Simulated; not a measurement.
**Relaxing Rb3Co**

All numbers below come from an electronic-structure code, DFT PBE, scalar-relativistic, plane waves, PAW. Cutoff 420 eV, Γ-centred k mesh, Gaussian smearing, collinear spin, first started from parallel moments.

The start puts Rb3Co on the anti-BiF3 (D0_3) structure type (Fm-3m, No. 225), with Co in place of Bi, Rb in place of F, at a guessed volume.

```
Rb Co
1.0
     0.00000    4.23692    4.23692
     4.23692    0.00000    4.23692
     4.23692    4.23692    0.00000
Rb Co
3 1
Direct
  0.50000 0.50000 0.50000
  0.25000 0.25000 0.25000
  0.75000 0.75000 0.75000
  0.00000 0.00000 0.00000
```

Cell and atoms relax at zero pressure; the relaxation can't lower the symmetry of the start.

Formation energies are uncorrected and refer to the elements' standard structures at the same level.

(1) Describe the relaxed structure.

(2) What are its volume, energy, gap and moment?

Answers

(1) It keeps Fm-3m (No. 225). The result has the BiF3 (D0_3) structure. Conventional cell: a = 9.463 Å. Around Rb on Wyckoff site b (1 atom of the primitive cell) lie 8 Rb at 4.10 Å and 6 Co at 4.73 Å; around Rb on Wyckoff site c (2 atoms of the primitive cell) lie 4 Co at 4.10 Å, 4 Rb at 4.10 Å and 6 Rb at 4.73 Å; around Co lie 8 Rb at 4.10 Å and 6 Rb at 4.73 Å.

```cif
data_structure
_symmetry_space_group_name_H-M 'Fm-3m'
_symmetry_Int_Tables_number 225
_cell_length_a 9.4625
_cell_length_b 9.4625
_cell_length_c 9.4625
_cell_angle_alpha 90.000
_cell_angle_beta 90.000
_cell_angle_gamma 90.000
_cell_volume 847.27
loop_
_atom_site_label
_atom_site_type_symbol
_atom_site_symmetry_multiplicity
_atom_site_Wyckoff_symbol
_atom_site_fract_x
_atom_site_fract_y
_atom_site_fract_z
_atom_site_occupancy
Rb1 Rb 4 b 0.50000 0.00000 0.00000 1
Rb2 Rb 8 c 0.25000 0.75000 0.75000 1
Co1 Co 4 a 0.00000 0.00000 0.00000 1
```

(2) The volume per atom is 52.95 Å³, the density is 2.47 g/cm³ and the energy over the elements is 0.85 eV/atom. The gap on the 8×8×8 mesh is 0 eV (a metal), the net moment per atom is 0.47 μB and the largest site moment is 2.14 μB.

The final run used a 8×8×8 mesh on its 4-atom cell and 0.10 eV smearing. The k mesh leaves about 4 meV/atom of noise in metals. Symmetry constrained the relaxation, so the result can be a saddle point. The steps took of the order of 7 core-minutes in all.